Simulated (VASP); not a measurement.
# Settings for C₂H₅F: constrained molecular dynamics

C₂H₅F, molecule in box, 8 atoms in the cell. PBE, constrained or biased molecular dynamics; PAW potentials C, F, H (PBE set). VASP 6.6.1.

Wanted: energy drift within 1 meV/atom/ps; energy fluctuation within 1 meV/atom.

Held coordinates: all bonds to hydrogen; Force field (from an earlier run): trained on the fly.

POSCAR:
```
H5C2F
   1.00000000000000
     9.5000000000000000    0.0000000000000000    0.0000000000000000
     0.0000000000000000    9.0000000000000000    0.0000000000000000
     0.0000000000000000    0.0000000000000000    8.5000000000000000
  C               F               H
     2     1     5
Direct
     0.4597342640398127    0.5747588346603822    0.4665843823806698
     0.5102961806626073    0.4281974948502160    0.5321599834713354
     0.6560861632303588    0.4364123892429491    0.5671346941634285
     0.3463261671356039    0.5679448942758422    0.4405321671621758
     0.5153271828206404    0.6026797131280126    0.3570646779415044
     0.4760986975268020    0.6649959544563080    0.5518368366464725
     0.4970743130715198    0.3365863286079663    0.4473728836103842
     0.4563728315126582    0.3991799307783300    0.6427967046240290
```

## Time step (fs)

| Time step (fs) | Energy drift (meV/atom/ps) | Energy fluctuation (meV/atom) | Time (s) |
|---|---|---|---|
| 4 | 0.0 | 2.1 | 3.8 |
| 3 | 0.0 | 0.8 | 4.7 |
| 2 | 0.0 | 0.4 | 5.2 |
| 1.5 | 0.0 | 0.2 | 9.7 |
| 1 | 0.0 | 0.1 | 8.9 |
| 0.5 (reference) | 0.0 | 0.0 | 20 |

Chosen: 2, the loosest value from which every tighter one stays within half of the tolerance.

## All choices together

| Input | Energy drift (meV/atom/ps) | Energy fluctuation (meV/atom) | Time (s) |
|---|---|---|---|
| no constraints at a long step (naive) | no result | no result | 2.4 |
| chosen settings | 0.0 | 0.4 | 5.2 |
| reference settings throughout | 0.0 | 0.0 | 20 |

The tolerance is met.

## The input

INCAR:
```
PREC = Normal
ENCUT = 400
ISYM = 0
ISMEAR = 0
SIGMA = 0.05
LWAVE = False
LCHARG = False
ML_LMLFF = True
ML_MODE = run
NWRITE = 0
IBRION = 0
ISIF = 2
TEBEG = 300
POTIM = 2.0
RANDOM_SEED = 835939 0 0
MDALGO = 1
ANDERSEN_PROB = 0.0
SHAKETOL = 1E-6
NSW = 5000
ML_OUTBLOCK = 10
```

KPOINTS:
```
k-points
0
Gamma
  1 1 1
```

ICONST:
```
R 1 5 0
R 1 4 0
R 1 6 0
R 2 7 0
R 2 8 0
```

Commands:
```
cat potpaw_PBE.64/C/POTCAR potpaw_PBE.64/F/POTCAR potpaw_PBE.64/H/POTCAR > POTCAR
cp ../ML_FF ML_FF
cp ../POSCAR.min POSCAR
mpirun -np 4 vasp_gam > vasp.out
```

Limits: ML_FF is the force field of an earlier training run on this subject; POSCAR.min is its relaxed minimum; no thermostat acts, so the chosen run averages 192 K and not 300 K; forces come from a force field fitted to DFT on this subject alone.

The chosen input took VASP 6.6.1 5.2 s on 4 cores (Intel Xeon Platinum 8488C (Sapphire Rapids)), a shared host.
